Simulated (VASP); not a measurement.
A run of VASP 6.6.1 is set up as follows.

File INCAR:

```
PREC = Accurate ; ENCUT = 600
EDIFF = 1E-6 ; ISMEAR = 0
SIGMA = 0.05 ; LREAL = False
LASPH = True ; NELM = 100
ALGO = Normal ; ISIF = 3
LWAVE = False ; LCHARG = False
GGA = PE ; IBRION = 2
NSW = 60 ; EDIFFG = -0.01
```

KPOINTS

```
regular mesh
0
Gamma
  4 4 4
```

POSCAR

```
Hf2O3
1.0
    5.0765590000      0.0000000000      0.1357120000
    0.0000000000      5.2392240000      0.0000000000
   -0.7177170000      0.0000000000      4.8750810000
Hf O
4 6
Direct
    0.2805810000      0.0421610000      0.2147200000
    0.7194190000      0.5421610000      0.2852800000
    0.7327600000      0.9646110000      0.7840550000
    0.2672400000      0.4646110000      0.7159450000
    0.5549350000      0.2359650000      0.5103150000
    0.4450650000      0.7359660000      0.9896850000
    0.0955350000      0.3820310000      0.3011950000
    0.9044650000      0.8820310000      0.1988050000
    0.8975310000      0.6171310000      0.7046300000
    0.1024690000      0.1171310000      0.7953700000
```

Potentials or basis: VASP PAW PBE potentials, release 64 (Hf_pv, O).

Launch:

```console
$ cat potpaw_PBE.64/Hf_pv/POTCAR potpaw_PBE.64/O/POTCAR > POTCAR
$ mpirun -np 1 vasp_std > vasp.out
```

(1) Estimate the band gap on the k mesh.

(2) Estimate the relaxed volume.

(3) Predict the space group after relaxing (to 0.05 Å).

Results:

(1) 0.22 eV, indirect (least direct gap 1.31 eV).

(2) 11.97 Å³/atom.

(3) P2_12_12 (No. 18).

Caveat: spin-orbit coupling is left out, which moves the levels of the heavy elements.

Time and hardware: the PBE cell relaxation behind this (10 atoms in its input) needed 36 min of wall time on one MPI rank of Intel Xeon 6975P-C (Granite Rapids). The host was shared with other jobs, which can slow a run.
